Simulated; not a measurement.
A series in volume per atom on Cu2O3

Results calculated with a development build, not measured. Equation of state of a cubic crystal from periodic Kohn-Sham density functional theory without spin; pressure corrected for the finite basis.

Cell of the first row (space group Pn-3m, No. 224):
```
Cu2O3
1.0
      4.6038     0.0000     0.0000
      0.0000     4.6038     0.0000
      0.0000     0.0000     4.6038
Cu O
4 6
Direct
  0.25000 0.25000 0.25000
  0.75000 0.75000 0.25000
  0.75000 0.25000 0.75000
  0.25000 0.75000 0.75000
  0.50000 0.00000 0.00000
  0.00000 0.50000 0.00000
  0.00000 0.00000 0.50000
  0.50000 0.50000 0.00000
  0.50000 0.00000 0.50000
  0.00000 0.50000 0.50000
```

Settings of every row: formula Cu2O3; structure type cubic X2O3; functional PBE; spin treatment none; k mesh 8x8x8; occupation method fermi-dirac; occupation width 0.061225619 eV; wave cutoff 700 eV; datasets hard PAW; density cutoff ratio 4.

Limits: a cubic model structure, not a phase known at ambient conditions; modest k-mesh, values are not fully converged in k; no spin polarisation, a magnetic state may lie lower.

| row | volume per atom (Å³) | energy above lowest point (meV/atom) | pressure (GPa) |
| --- | --- | --- | --- |
| 1 | 9.758 | 21.15 | 11.542 |
| 2 | 9.965 | 9.03 | 7.245 |
| 3 | 10.173 | 2.17 | 3.415 |
| 4 | 10.38 | 0 | 0.001 |
| 5 | 10.588 | ? | ? |
| 6 | 10.796 | 7.74 | -5.754 |
| 7 | 11.003 | 16.79 | -8.168 |

Question: what energy above lowest point and pressure should row 5 give?

Worked fit of energy above lowest point. Take u = (V_r/V)^(2/3) − 1 with V_r = 10.277 Å³ an atom, which is twice the finite (Eulerian) strain; such expansions in the strain, on which the Birch-Murnaghan equation of state is built, carry the rest volume and the bulk modulus. The shown rows have u = 0.03515, 0.02077, 0.0068, -0.00663, -0.03231, -0.04449. Least squares give energy above lowest point = 0.522 + 159.13 × u + 12000 × u² + 4658 × u³ meV/atom; a parabola predicts inner rows, each left out in turn, worse (root mean square 0.089 against 0.025 meV/atom). The rows lie off it by 0.01, -0.02, 0.01, 0.01, -0.01, 0.01. Its lowest point lies at u = -0.0067, or V = 10.38 Å³ an atom, and the curvature there gives the bulk modulus at fixed shape and fractions, B = (4/9)(1 + u)² E″(u)/V = 161 GPa. The withheld row has u = -0.01968, so the fit gives 0.522 + 159.13 × (-0.01968) + 12000 × (-0.01968)² + 4658 × (-0.01968)³ = 2.00 meV/atom.

The calculation gave 2.01 meV/atom. The fit lies 0.01 meV/atom (0.047 % of the column's range) below it, one unit of the last digit.

Worked fit of pressure. Take u = (V_r/V)^(2/3) − 1 with V_r = 10.277 Å³ an atom, which is twice the finite (Eulerian) strain; such expansions in the strain, on which the Birch-Murnaghan equation of state is built, carry the rest volume and the bulk modulus. The shown rows have u = 0.03515, 0.02077, 0.0068, -0.00663, -0.03231, -0.04449. Least squares give pressure = 1.6505 + 253.159 × u + 770.74 × u² + 915 × u³ GPa; a parabola predicts inner rows, each left out in turn, worse (root mean square 0.018 against 0.0093 GPa). The rows lie off it by 0.001, -0.004, 0.007, -0.005, 0.001, 0.000 (root mean square 0.0039 GPa). The pressure vanishes at u = -0.0067, or V = 10.38 Å³ an atom, and there the bulk modulus at fixed shape and fractions is B = −V dP/dV = (2/3)(1 + u) dP/du = 161 GPa. The withheld row has u = -0.01968, so the fit gives 1.6505 + 253.159 × (-0.01968) + 770.74 × (-0.01968)² + 915 × (-0.01968)³ = -3.040 GPa.

The calculation gave -3.043 GPa. The fit lies 0.003 GPa (0.015 % of the column's range) above it; its largest miss of a shown row is 0.007 GPa.
